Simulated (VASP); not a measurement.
## VASP 6.6.1 run: CaSe

INCAR

```
METAGGA = SCAN
SIGMA = 0.02
EDIFF = 1E-7
LCHARG = .FALSE.
LWAVE = .FALSE.
IBRION = -1
ISIF = 2
ISMEAR = -1
NSW = 0
NELM = 120
NBANDS = 15
ENCUT = 520
LREAL = .FALSE.
PREC = Accurate
LASPH = .TRUE.
```

KPOINTS

```
KPOINTS created by Atomic Simulation Environment
0
Gamma
6 6 6
0 0 0
```

POSCAR

```
Ca Se
 1.0000000000000000
    -0.2225753366000000    3.2048942523999999    3.2048942523999999
     3.2048942523999999   -0.2225753366000000    3.2048942523999999
     3.2048942523999999    3.2048942523999999   -0.2225753366000000
 Ca  Se
   1   1
Cartesian
 -0.0487400218221990 -0.0487400218221989 -0.0487400218221990
  1.5955433138721988  1.5955433138721988  1.5955433138721988
```

The recommended PBE PAW datasets give the neutral cell 16 valence electrons.

Command

```
mpirun -np 1 vasp_std
```

Problem. How does this run end, and what does it give?

Solution. It converged. Results: gap between bands v and c on the k mesh 3.27 eV; least direct gap on the k mesh 3.27 eV; pressure -1.3 GPa. Band v is the last that the valence electrons fill when counted band by band, and c is the next.

OSZICAR

```
N       E                     dE             d eps       ncg     rms          rms(c)
DAV:   1     0.818886077869E+02    0.81889E+02   -0.70827E+03   960   0.948E+02
DAV:   2    -0.308653648863E+02   -0.11275E+03   -0.10632E+03  1191   0.242E+02
DAV:   3    -0.365463986291E+02   -0.56810E+01   -0.56072E+01  1466   0.503E+01
DAV:   4    -0.369640768634E+02   -0.41768E+00   -0.41729E+00  1238   0.109E+01
DAV:   5    -0.369675895437E+02   -0.35127E-02   -0.35125E-02  1356   0.119E+00    0.391E+00
DAV:   6    -0.336031970313E+02    0.33644E+01   -0.15453E+00  1436   0.993E+00    0.289E+00
DAV:   7    -0.336115729478E+02   -0.83759E-02   -0.64276E-01  1212   0.426E+00    0.107E+00
DAV:   8    -0.336155120838E+02   -0.39391E-02   -0.37621E-02  1100   0.137E+00    0.576E-01
DAV:   9    -0.336175912640E+02   -0.20792E-02   -0.11115E-02  1037   0.104E+00    0.250E-01
DAV:  10    -0.336176436327E+02   -0.52369E-04   -0.37172E-04  1401   0.186E-01    0.930E-02
DAV:  11    -0.336177385491E+02   -0.94916E-04   -0.46212E-04   981   0.213E-01    0.299E-02
DAV:  12    -0.336177236130E+02    0.14936E-04   -0.16212E-05  1332   0.394E-02    0.130E-02
DAV:  13    -0.336177181824E+02    0.54307E-05   -0.64848E-06  1023   0.174E-02    0.310E-03
DAV:  14    -0.336177208968E+02   -0.27144E-05   -0.27679E-07  1269   0.446E-03    0.273E-03
DAV:  15    -0.336177219240E+02   -0.10272E-05   -0.31520E-08   830   0.190E-03    0.448E-04
DAV:  16    -0.336177217067E+02    0.21732E-06   -0.66028E-09   578   0.693E-04    0.162E-04
DAV:  17    -0.336177216078E+02    0.98822E-07   -0.25857E-09   543   0.428E-04
   1 F= -.33617722E+02 E0= -.33617722E+02  d E =-.331625E-13
```

Standard output (part)

```
POSCAR found type information on POSCAR CaSe
 POSCAR found :  2 types and       2 ions
 LDA part: xc-table for (None), standard interpolation
 POSCAR, INCAR and KPOINTS ok, starting setup
 WAVECAR not read
 entering main loop
```

On sound settings PBE gives a gap of 2.86 eV on its mesh and a pressure of -0.7 GPa for the intended cell.

Run time: the VASP run behind this (2 atoms in its input) took 2.5 min of wall time on one MPI rank of Intel Xeon Platinum 8488C. The host was shared with other jobs, which can slow a run.
